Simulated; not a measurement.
## Trial structures of Ta2AlN2: starts and ends

These are results of DFT PBE, scalar-relativistic, plane waves, PAW, not measurements. Settings: cutoff 420 eV, Γ-centred meshes spaced at most about 0.3 Å⁻¹, and about 0.25 Å⁻¹ or finer for metals (2π included), Gaussian smearing. No spin polarisation in the final relaxations.

Each guess was relaxed in cell and atoms at zero pressure, within the symmetry of its start. Temperature and zero-point effects are left out. Coordination counts N atoms around Al and Ta (those within 1.25 times the shortest such distance or 1.15 times the sum of covalent radii; a plus sign parts nearer from farther groups; the shortest distance is added where it is long for a bond).

```csv
guess,made from,start group,V start (Å³/atom),end group,V end (Å³/atom),coordination at the end,gap on mesh (eV),E over the lowest end (meV/atom)
1,CdN2Cl2 type,Cmmm,18.5,Cmmm,13.7,"Ta 4, Al 2",0,607
2,random cell,P6/mmm,15.6,P6/mmm,15.5,"Ta 2, Al 6 from 2.7 Å",0,1121
3,random cell,P-4m2,15.8,?,?,?,?,?
4,random cell,P6/mmm,17.2,P6/mmm,15.6,"Ta 6, Al 12 from 4.4 Å",0,1409
5,random cell,P4/mmm,16.0,P4/mmm,11.5,"Ta 1+4, Al 4",0,304
6,Ba2ZnN2 type,I4/mmm,14.4,I4/mmm,14.7,"Ta 5, Al 8 from 3.6 Å",0,0
```

Guess 3 as it starts:

```cif
data_structure
_symmetry_space_group_name_H-M 'P 1'
_symmetry_Int_Tables_number 1
_cell_length_a 4.2158
_cell_length_b 4.2158
_cell_length_c 4.4389
_cell_angle_alpha 90.000
_cell_angle_beta 90.000
_cell_angle_gamma 90.000
_cell_volume 78.89
loop_
_atom_site_label
_atom_site_type_symbol
_atom_site_fract_x
_atom_site_fract_y
_atom_site_fract_z
_atom_site_occupancy
Ta1 Ta 0.00000 0.50000 0.86392 1
Ta2 Ta 0.50000 0.00000 0.13608 1
Al1 Al 0.00000 0.00000 0.50000 1
N1 N 0.00000 0.00000 0.18316 1
N2 N 0.00000 0.00000 0.81684 1
```

Q: Fill in the missing row: what does this guess relax into, and where does it rank?

A: It ends in space group P-4m2 (No. 115), with a = 3.771 Å, c = 6.099 Å, 17.3 Å³/atom and no gap. It lies 0.61 eV/atom over the lowest end, within the noise of guess 1 and below guess 2. Counting N atoms around Al and Ta, this end has Ta 2+2, Al 2 and the lowest (guess 6) has Ta 5, Al 8 from 3.6 Å.

```
Ta Al N
1.0
     3.77108    0.00000    0.00000
     0.00000    3.77108    0.00000
     0.00000    0.00000    6.09880
Ta Al N
2 1 2
Direct
  0.00000 0.50000 0.91408
  0.50000 0.00000 0.08592
  0.00000 0.00000 0.50000
  0.00000 0.00000 0.19534
  0.00000 0.00000 0.80466
```

Formation energies are uncorrected and refer to the elements' standard structures at the same level (N₂ as a molecule).

Q: Is the lowest end bound against the elements?

A: Yes: its formation energy is −0.51 eV/atom. Whether it is stable depends on the other phases of the system, which aren't compared here.

The k mesh leaves some 4 meV/atom of noise in the energy of each metallic cell. These runs have no spin–orbit coupling, which can matter for Ta. Cells relaxed within their symmetry can be saddle points. A lower structure may well exist outside this small set. Some types were kept out of the candidates beforehand, so the set may lack a known form.

Time and hardware: 6 of the runs behind this (PBE cell relaxation; inputs of 5 atoms) took 30 s to 4.1 min of wall time each (median 95 s), on one thread of Intel Xeon at 2.7 GHz. Launch command: `dft run input.yaml --threads 1 --pin off --max-ram 2560MiB --backend cpu --events-out ev --progress --plain --runs-dir out`. The hosts were shared, so the times are rough. The program was a development build.
